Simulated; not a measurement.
**A free-standing layer: BAs (GaSe-type layer)**

A guessed layer is relaxed in its plane on PAW files, symmetry kept. The start:

```xyz
4
Lattice="3.1465 0.0000 0.0000 -1.5733 2.7249 0.0000 0.0000 0.0000 22.0000" Properties=species:S:1:pos:R:3 pbc="T T T"
B     0.0000    1.8166   11.8400
B     0.0000    1.8166   10.1600
As    1.5733    0.9083   12.7535
As    1.5733    0.9083    9.2465
```

Level of theory: DFT with r²SCAN, scalar-relativistic, in the program; a Γ-centred 12×12×1 k mesh, Fermi–Dirac smearing of 0.02 eV, no spin polarisation. LAPW: all electrons, basis error target 1 meV/atom; PAW: frozen-core files, cutoff 500 eV.

The relaxation takes a 15×15×1 mesh and no images along the normal. Single points take 16 Å of vacuum and a dipole correction. Whether the layer is stable against distortions or other structures wasn't tested.

The PAW files were made under PBE.

(1) What geometry does it relax to?

(2) What are its gap and its levels against the vacuum?

(3) How does its energy compare with the elements (As grey As, B alpha-B12)?

(4) Both vectors of the plane are scaled by 1.06, heights and fractions held. What does LAPW give?

(5) A field of 0.1 V/Å is applied along the normal, atoms held. What follows?

Answers

(1) a = 3.340 Å, 3.201 Å between the outer atoms, shortest distance 1.808 Å. The cell:
```xyz
4
Lattice="3.3403 0.0000 0.0000 -1.6702 2.8928 0.0000 0.0000 0.0000 19.2010" Properties=species:S:1:pos:R:3 pbc="T T T"
B     0.0000    1.9285   10.5047
B     0.0000    1.9285    8.6963
As    1.6702    0.9643   11.2010
As    1.6702    0.9643    8.0000
```

(2) LAPW: no gap, work function 5.14 eV. PAW: no gap, work function 5.14 eV.

(3) It lies at +0.453 eV/atom by LAPW and +0.450 eV/atom by PAW. The functional lacks long-range dispersion, which matters for the layered or molecular reference states.

(4) The energy rises by 87.1 meV/atom, the mean stress in the plane is -9.3 N/m (positive in compression), and the sheet is: no gap, work function 5.00 eV. Read as harmonic, ΔE/(A·ε²) = C11 + C12 ≈ 160 N/m with the atoms clamped, a rough figure, since a strain of this size isn't harmonic.

(5) LAPW finds an induced dipole of 0.0335 e·Å a cell (PAW 0.0334), that is 6.27 Å for 4πα over the area, against 3.20 Å between the outer atoms; the gap is zero (PAW zero).

Cost: 7 timed runs behind this (inputs of 4 atoms) took 19 s to 2.6 min of wall time each (median 62 s), on 2 threads of Arm Neoverse V2. Launch command: `dft run input.yaml --threads 2 --pin off --max-ram 5120MiB --backend cpu --events-out ev --progress --plain --runs-dir out`. The hosts were shared with other jobs. The program was a development build.
